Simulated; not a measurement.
# ZrH6O3F4: the cost of one run

Program: an electronic-structure code. Level of theory: DFT, PBE, plane-wave PAW, default files, scalar-relativistic, as far as a step names no other. These are calculated values, not measurements.

1 further run of the same task is left out (it didn't finish).

**1. The system as given**

Symmetry: P-1, No. 2, triclinic system. The conventional cell has a = 5.948 Å, b = 6.638 Å, c = 7.572 Å, α = 75.94°, β = 74.94°, γ = 66.93°. Around Zr (site symmetry 1) lie 5 F at 2.01 to 2.24 Å and 3 O at 2.25 to 2.35 Å. H (site symmetry 1) has 1 O at 1.00 Å as nearest neighbours. Around H (site symmetry 1) lie 1 O at 0.99 Å. Around H (site symmetry 1) lie 1 O at 0.98 Å. O (site symmetry 1) has 2 H at 1.00 Å as nearest neighbours. Only part of the 14 independent sites is listed.

Structure file:

```
CELL_PARAMETERS angstrom
5.94800 0.00000 0.00000
2.60159 6.10728 0.00000
1.96744 1.16091 7.21919
ATOMIC_POSITIONS crystal
Zr 0.88462 0.84855 0.21817
Zr 0.11538 0.15145 0.78183
H 0.23323 0.54703 0.43916
H 0.76677 0.45297 0.56084
H 0.19565 0.78332 0.48115
H 0.80435 0.21668 0.51885
H 0.74047 0.55638 0.06874
H 0.25953 0.44362 0.93126
H 0.39088 0.15774 0.34053
H 0.60912 0.84226 0.65947
H 0.50852 0.66596 0.22868
H 0.49148 0.33404 0.77132
H 0.35860 0.06142 0.17670
H 0.64140 0.93858 0.82330
O 0.21853 0.70170 0.37896
O 0.78147 0.29830 0.62104
O 0.47967 0.07125 0.23799
O 0.52033 0.92875 0.76201
O 0.67962 0.65479 0.16378
O 0.32038 0.34521 0.83622
F 0.14677 0.59204 0.10178
F 0.85323 0.40796 0.89822
F 0.75014 0.70594 0.47809
F 0.24986 0.29406 0.52191
F 0.83586 0.09384 0.35367
F 0.16414 0.90616 0.64633
F 0.16588 0.00550 0.06076
F 0.83412 0.99450 0.93924
```

The earlier run gave: gap on the mesh 5.53 eV, largest force 0.020 eV/Å, pressure 1.0 GPa.

Site by site (atoms counted from 1):

```tsv
site	atoms	first shell	V_zz (10²¹ V/m²)	η	C_Q (MHz)
Zr	1, 2	5 F at 2.01–2.24 Å, 3 O at 2.25–2.35 Å	-11.15	0.18	47.4 (⁹¹Zr)
H3	3, 4	1 O at 1.00 Å; also 1 F at 1.62 Å	3.00	0.10	0.207 (²H)
H5	5, 6	1 O at 1.00 Å; also 1 F at 1.59 Å	2.85	0.11	0.197 (²H)
H7	7, 8	1 O at 0.99 Å; also 1 F at 1.65 Å	3.17	0.14	0.219 (²H)
H9	9, 10	1 O at 0.99 Å; also 1 F at 1.68 Å	3.27	0.14	0.226 (²H)
H11	11, 12	1 O at 0.99 Å; also 1 O at 1.77 Å	3.17	0.14	0.219 (²H)
H13	13, 14	1 O at 0.98 Å; also 1 F at 1.80 Å	3.55	0.13	0.246 (²H)
O15	15, 16	2 H at 1.00 Å, angle 106°; also 1 H at 1.77 Å, 1 Zr at 2.35 Å	-10.52	0.83	6.51 (¹⁷O)
O17	17, 18	2 H at 0.98–0.99 Å, 1 Zr at 2.27 Å	-14.80	0.58	9.16 (¹⁷O)
O19	19, 20	2 H at 0.99 Å, 1 Zr at 2.25 Å	-14.36	0.57	8.88 (¹⁷O)
F21	21, 22	1 Zr at 2.01 Å; also 3 H at 1.65–2.66 Å	6.59	0.45	–
F23	23, 24	1 Zr at 2.07 Å; also 3 H at 1.62–2.61 Å	5.80	0.99	–
F25	25, 26	1 Zr at 2.02 Å; also 3 H at 1.59–2.54 Å	7.29	0.30	–
F27	27, 28	2 Zr at 2.14–2.24 Å; also 2 H at 1.80–2.68 Å	-6.21	0.71	–
```

C_Q = eQV_zz/h, which is 24.18 MHz for Q = 1 b and V_zz = 10²¹ V/m²; η = (V_xx − V_yy)/V_zz. Quadrupole moments are those of Pyykkö's year-2017 table. A dash under C_Q marks elements without a common quadrupolar isotope.

**2. Trying other settings (kpoints.mp_grid.grid = [5, 4, 4])**

input.yaml

```yaml
crystal:
  lattice:
    - [5.948, 0.0, 0.0]
    - [2.6015915177, 6.1072781392, 0.0]
    - [1.9674359263, 1.1609135061, 7.2191869145]
  atoms:
    - { symbol: Zr, position: [0.8846188119, 0.8485518972, 0.2181725207] }
    - { symbol: Zr, position: [0.1153811881, 0.1514481028, 0.7818274793] }
    - { symbol: H, position: [0.2332329423, 0.5470263154, 0.439162742] }
    - { symbol: H, position: [0.7667670577, 0.4529736846, 0.560837258] }
    - { symbol: H, position: [0.1956468277, 0.7833187861, 0.4811474499] }
    - { symbol: H, position: [0.8043531723, 0.2166812139, 0.5188525501] }
    - { symbol: H, position: [0.7404720354, 0.556383397, 0.0687370012] }
    - { symbol: H, position: [0.2595279646, 0.443616603, 0.9312629988] }
    - { symbol: H, position: [0.3908753536, 0.157739069, 0.3405315255] }
    - { symbol: H, position: [0.6091246464, 0.842260931, 0.6594684745] }
    - { symbol: H, position: [0.5085159394, 0.6659599709, 0.228680426] }
    - { symbol: H, position: [0.4914840606, 0.3340400291, 0.771319574] }
    - { symbol: H, position: [0.3585963481, 0.0614157143, 0.1766954781] }
    - { symbol: H, position: [0.6414036519, 0.9385842857, 0.8233045219] }
    - { symbol: O, position: [0.21852918, 0.7016988528, 0.3789627998] }
    - { symbol: O, position: [0.78147082, 0.2983011472, 0.6210372002] }
    - { symbol: O, position: [0.4796714331, 0.0712494394, 0.2379906099] }
    - { symbol: O, position: [0.5203285669, 0.9287505606, 0.7620093901] }
    - { symbol: O, position: [0.6796155375, 0.6547894684, 0.1637755348] }
    - { symbol: O, position: [0.3203844625, 0.3452105316, 0.8362244652] }
    - { symbol: F, position: [0.146773051, 0.5920360211, 0.101777633] }
    - { symbol: F, position: [0.853226949, 0.4079639789, 0.898222367] }
    - { symbol: F, position: [0.7501437929, 0.7059411482, 0.478086809] }
    - { symbol: F, position: [0.2498562071, 0.2940588518, 0.521913191] }
    - { symbol: F, position: [0.8358622652, 0.0938401913, 0.3536713355] }
    - { symbol: F, position: [0.1641377348, 0.9061598087, 0.6463286645] }
    - { symbol: F, position: [0.1658802216, 1.0054979495, 0.0607550366] }
    - { symbol: F, position: [0.8341197784, -0.0054979495, 0.9392449634] }
kpoints:
  mp_grid: { grid: [5, 4, 4] }
scf:
  occupations: { method: fermi_dirac, width: 0.02 }
hamiltonian:
  xc: pbe
  pseudopotentials: { kind: paw }
output:
  forces: true
  stress: true
  populations: true
  efg:
    quadrupole_moments_barn: { Zr: -0.176, H: 0.00285783, O: -0.02558 }
    contact_densities: true
```

Run with:

```sh
> dft run input.yaml --threads 1 --pin off --max-ram 3072MiB --backend cpu --events-out ev --progress --plain --runs-dir out
```

**Question.** How long does this run take on 1 thread of Arm Neoverse V1, shared host, and how much memory does it need?

About 96 s, with a peak of 0.96 GiB.
